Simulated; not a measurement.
## Ru, beta-Sn type: geometry optimisation

Method: DFT, RPBE, plane waves (420 eV) with PAW, scalar-relativistic. (PAW data from PBE, frozen cores regenerated.)

k-point mesh 14×14×10, Fermi-Dirac smearing 0.1 eV, no spin polarisation. Cell and atoms relax.

Starting structure:

```
Ru
1.0
    -2.35335    2.35335    1.28493
     2.35335   -2.35335    1.28493
     2.35335    2.35335   -1.28493
Ru
2
Direct
  0.00000 0.00000 0.00000
  0.75000 0.25000 0.50000
```

**Question.** The pressure at the start is 26.5 GPa. By how much does the volume change?

**Answer.** From 14.23 to 15.01 Å³ per atom, 5.5 %. The final cell has a = 2.745 Å, b = 8.043 Å, c = 2.720 Å.

The cell has left the beta-Sn structure type; it ends in Cmcm.

**Question.** How much energy does the relaxation gain?

**Answer.** 686.1 meV per atom.

The k-point mesh keeps fewer symmetry operations than the starting structure has, so the cell can leave it.

Timing: the RPBE relaxation behind this (2 atoms in its input) took 3 min of wall time on 2 threads (processor not recorded). The program was a development build.
